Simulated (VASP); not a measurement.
A VASP 6.6.1 single-point calculation on GeS

INCAR

```
ALGO = Normal
LASPH = .TRUE.
LCHARG = .FALSE.
SIGMA = 0.8
NBANDS = 17
PREC = Accurate
LWAVE = .FALSE.
ENCUT = 520
ISIF = 2
NSW = 0
IBRION = -1
NELM = 73
LREAL = .FALSE.
METAGGA = R2SCAN
EDIFF = 1E-7
ISMEAR = 1
```

KPOINTS

```
KPOINTS created by Atomic Simulation Environment
0
Gamma
8 8 8
0 0 0
```

POSCAR

```
Ge S
 1.0000000000000000
     0.0000000000000000    2.7552374059000000    2.7552374059000000
     2.7552374059000000    0.0000000000000000    2.7552374059000000
     2.7552374059000000    2.7552374059000000    0.0000000000000000
 Ge  S
   1   1
Cartesian
  0.0000000000000000  0.0000000000000000  0.0000000000000000
  2.7552374059000000  2.7552374059000000  2.7552374059000000
```

The recommended PBE PAW datasets give the neutral cell 20 valence electrons.

Command

```
mpirun -np 1 vasp_std
```

OSZICAR

```
N       E                     dE             d eps       ncg     rms          rms(c)
DAV:   1     0.107452397495E+03    0.10745E+03   -0.10565E+04  1095   0.255E+03
DAV:   2    -0.983340639359E+01   -0.11729E+03   -0.11242E+03  1074   0.494E+02
DAV:   3    -0.247242566914E+02   -0.14891E+02   -0.14790E+02  1190   0.106E+02
DAV:   4    -0.251510686935E+02   -0.42681E+00   -0.42638E+00  1198   0.174E+01
DAV:   5    -0.251583036787E+02   -0.72350E-02   -0.72339E-02  1210   0.267E+00    0.572E+00
DAV:   6    -0.220850247431E+02    0.30733E+01   -0.77287E-01  1103   0.105E+01    0.427E+00
DAV:   7    -0.220956886390E+02   -0.10664E-01   -0.12653E-01  1222   0.284E+00    0.199E+00
DAV:   8    -0.221020175462E+02   -0.63289E-02   -0.13357E-02  1289   0.140E+00    0.171E-01
DAV:   9    -0.221022949185E+02   -0.27737E-03   -0.15958E-03  1326   0.400E-01    0.124E-01
DAV:  10    -0.221023885933E+02   -0.93675E-04   -0.39234E-04  1438   0.260E-01    0.493E-02
DAV:  11    -0.221024181567E+02   -0.29563E-04   -0.45560E-05  1226   0.716E-02    0.393E-02
DAV:  12    -0.221024092416E+02    0.89151E-05   -0.39880E-05  1355   0.104E-01    0.537E-03
DAV:  13    -0.221024097416E+02   -0.50004E-06   -0.14367E-06  1130   0.117E-02    0.195E-03
DAV:  14    -0.221024094078E+02    0.33376E-06   -0.11840E-07   762   0.490E-03    0.124E-03
DAV:  15    -0.221024094271E+02   -0.19251E-07   -0.25485E-08   712   0.123E-03
   1 F= -.22102409E+02 E0= -.22123669E+02  d E =0.637773E-01
```

From OUTCAR

```
k-points           NKPTS =     29   k-points in BZ     NKDIM =     29   number of bands    NBANDS=     17

   NELECT =      20.0000    total number of electrons

   dimension x,y,z NGX =    30 NGY =   30 NGZ =   30
   dimension x,y,z NGXF=    60 NGYF=   60 NGZF=   60

  energy-cutoff  :      520.00
  volume of cell :       41.83
      direct lattice vectors                 reciprocal lattice vectors
     0.000000000  2.755237406  2.755237406    -0.181472565  0.181472565  0.181472565
     2.755237406  0.000000000  2.755237406     0.181472565 -0.181472565  0.181472565
     2.755237406  2.755237406  0.000000000     0.181472565  0.181472565 -0.181472565

 k-points in reciprocal lattice and weights: KPOINTS created by Atomic Simulation Env
   0.00000000  0.00000000  0.00000000       0.002
   0.12500000  0.00000000  0.00000000       0.016
   0.25000000  0.00000000  0.00000000       0.016
   0.37500000  0.00000000  0.00000000       0.016
   0.50000000  0.00000000  0.00000000       0.008
   0.12500000  0.12500000  0.00000000       0.012
   0.25000000  0.12500000  0.00000000       0.047
   0.37500000  0.12500000  0.00000000       0.047
   ...

 E-fermi :   5.9012

 k-point     1 :       0.0000    0.0000    0.0000
  band No.  band energies     occupation
      1     -20.5812      2.00000
      2     -20.5812      2.00000
      3     -20.5778      2.00000
      4     -20.5778      2.00000
      5     -20.5777      2.00000
      6      -9.9627      2.00000
      7       0.0076      2.00000
      8       2.6477      2.00000
      9       2.6477      2.00000
     10       2.6477      2.00000
     11       9.9489     -0.00000
     12       9.9490     -0.00000
     13       9.9490     -0.00000
     14      11.9970     -0.00000
     15      11.9970     -0.00000
     16      11.9970     -0.00000
     17      14.0878     -0.00000

 k-point     2 :       0.1250    0.0000    0.0000
  band No.  band energies     occupation
      1     -20.5815      2.00000
      2     -20.5815      2.00000
      3     -20.5776      2.00000
      4     -20.5770      2.00000
      5     -20.5770      2.00000
      6      -9.7980      2.00000
      7      -0.8594      2.00000
      8       2.6585      2.00000
      9       2.6586      2.00000
     10       3.2845      2.00004
     11       9.0691     -0.00000
     12       9.0691     -0.00000
     13       9.1303     -0.00000
     14      12.1371     -0.00000
     15      12.4339     -0.00000
     16      12.4339     -0.00000
     17      15.3421     -0.00000

 k-point     3 :       0.2500    0.0000    0.0000
  band No.  band energies     occupation
      1     -20.5827      2.00000
      2     -20.5826      2.00000
      3     -20.5771      2.00000
      4     -20.5750      2.00000
      5     -20.5749      2.00000
      6      -9.3358      2.00000
      7      -2.3892      2.00000
      8       2.7076      2.00000
      9       2.7076      2.00000
     10       4.2024      2.01052
     11       7.7165     -0.00610
     12       7.7165     -0.00610
     13       7.7750     -0.00455
     14      12.6942     -0.00000
     15      13.6063     -0.00000
     16      13.6063     -0.00000
     17      17.9050     -0.00000

 ...

  Total       -1.0253970     -1.0253970     -1.0253970      0.0000000      0.0000000      0.0000000
  in kB      -39.2731328    -39.2731328    -39.2731328      0.0000000      0.0000000      0.0000000
  external PRESSURE =     -39.2731328 kB  Pullay stress =       0.0000000 kB

 POSITION                                       TOTAL-FORCE (eV/Angst)
 -----------------------------------------------------------------------------------
      0.00000      0.00000      0.00000        -0.000000     -0.000000      0.000000
      2.75524      2.75524      2.75524         0.000000      0.000000     -0.000000
 -----------------------------------------------------------------------------------
    total drift:                               -0.000000      0.000000      0.000000

  FREE ENERGIE OF THE ION-ELECTRON SYSTEM (eV)
  ---------------------------------------------------
  free  energy   TOTEN  =       -22.1024094271 eV

  energy  without entropy=      -22.1661867584  energy(sigma->0) =      -22.12366854
```

It converged. Results: gap between bands v and c on the k mesh 0.15 eV; least direct gap on the k mesh 0.15 eV; pressure -3.9 GPa. Band v is the last that the valence electrons fill when counted band by band, and c is the next.

One setting is odd (smearing far too wide), but here it hardly changes the result.

On sound settings r²SCAN gives a gap of 0.15 eV on its mesh and a pressure of -3.9 GPa for the intended cell. This run's energy (σ→0) differs from it by 2 meV an atom.

The run took about 2.1 min on one core of a shared host (Intel Xeon Platinum 8488C) and held 0.17 GiB at most.
